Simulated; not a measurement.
A trial structure of Ta2O5 was built thus: 5-connected net, bridging atoms on its edges (P6/mmm, No. 191). Its size is a rough estimate.

```yaml
crystal:
  lattice:
    - [7.66308, 0.00000, 0.00000]
    - [-3.83154, 6.63642, 0.00000]
    - [0.00000, 0.00000, 4.42790]
  atoms:
    - { symbol: Ta, position: [0.33333, 0.66667, 0.50000] }
    - { symbol: Ta, position: [0.66667, 0.33333, 0.50000] }
    - { symbol: O, position: [0.33333, 0.66667, 0.00000] }
    - { symbol: O, position: [0.00000, 0.50000, 0.50000] }
    - { symbol: O, position: [0.50000, 0.50000, 0.50000] }
    - { symbol: O, position: [0.50000, 0.00000, 0.50000] }
    - { symbol: O, position: [0.66667, 0.33333, 0.00000] }
```

Method: DFT PBE, scalar-relativistic, plane waves, PAW. Cutoff 420 eV, Gaussian smearing, Γ-centred meshes. Cell and atoms relax first on a coarse mesh and then on a converged one. In between, the cell is made exact in the group found at 0.06 Å. The steps can't lower the symmetry of their start. No spin polarisation.

A guess keeps its type if space group and coordination stay and the shape of the cell changes little (axis ratios within about 15 %, angles within 6°); the volume may change.

Task: Will the relaxed cell still be of the starting type?

Result: It keeps its type. The symmetry stays P6/mmm (No. 191). The volume per atom shrinks by 34.3 %, from 32.2 to 21.1 Å³. The shortest distance goes from 2.21 Å (Ta–O) to 1.91 Å (Ta–O). The ratio c/a of the conventional cell changes by a factor of 1.02. Counting neighbours within 15 % of an atom's shortest distance, the start has O 2, Ta 5 and the end O 2, Ta 5.

Energies over the elements count from the elements' standard structures at the same level (O₂ as a molecule), with no fitted energy shifts.

Task: At what energy does it end?

Result: −2.770 eV/atom. A negative formation energy is needed for stability but isn't enough: competing phases decide.

The last run used a 6×6×8 mesh (in the run's order of axes) for its 7-atom cell and Gaussian smearing of 0.02 eV. Spin–orbit coupling, which can matter for Ta, is left out. A later test with randomly moved atoms led to a structure 6 meV/atom lower, so this end is a saddle point or a shallow minimum.

Wall time of the runs with 7 atoms in the input, where recorded: PBE single point, 3.6 s; PBE cell relaxation (2 runs), 21 to 24 s each. They ran on one thread of AMD EPYC 7R43 (Zen 3). Launch command: `dft run input.yaml --threads 1 --pin off --max-ram 2560MiB --backend cpu --events-out ev --progress --plain --runs-dir out`. This isn't a like-for-like benchmark. The hosts were shared, so the times are rough. The program was a development build.
